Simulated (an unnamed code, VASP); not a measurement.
## PbO: VASP beside the unnamed code

```
Pb O
1.0
     3.61293    0.00000    0.00000
     0.00000    3.54127    0.00000
     0.00000    0.00000   30.00000
Pb O
2 2
Direct
  0.07217 0.25000 0.54614
  0.57217 0.75000 0.45386
  0.48783 0.75000 0.52797
  0.98783 0.25000 0.47203
```

The cell was built by a generator and needn't be a form met in nature.

Alike in both runs: functional PBE; dispersion D3(BJ); k mesh 6 × 6 × 1; occupations gaussian, width 0.02 eV; no spin polarisation.

The unnamed code relaxed the structure, and its values are those at the end. VASP's run is a single point on that final structure, the one shown.

|  | VASP | unnamed code |
| --- | --- | --- |
| version | VASP 6.6.1 | unnamed code |
| potentials or method | VASP PAW PBE potentials, release 64 (Pb_d, O) | scalar-relativistic, plane waves, PAW |
| plane-wave cutoff (eV) | 520 | 420 |
| valence electrons in the cell | 40 | 40 |

|  | VASP | unnamed code | unnamed code less VASP |
| --- | --- | --- | --- |
| gap on the k mesh at the Fermi level (eV) | 2.59 | 2.59 | +0.006 |
| least direct gap on the mesh (eV) | 2.80 | 2.80 | 0.000 |
| rms of the force components (eV/Å) | 0.018 | 0.000 | -0.0181 |

Caveats: spin-orbit coupling is left out, which as a rule narrows the gap of such compounds by several tenths of an eV. As with any semilocal functional, this PBE gap is likely too small.

Run times:

- unnamed code: 31 s of wall time on 1 thread (processor not recorded), started by `dft run input.yaml --threads 1 --pin off --max-ram 3072MiB --backend cpu --events-out ev --progress --plain --runs-dir out`.

Each time is that of a single run on a host shared with other jobs, which can slow it. The unnamed code's time covers its whole relaxation, of 2 steps. The unnamed code was a development build. These times show the scale of the cost.
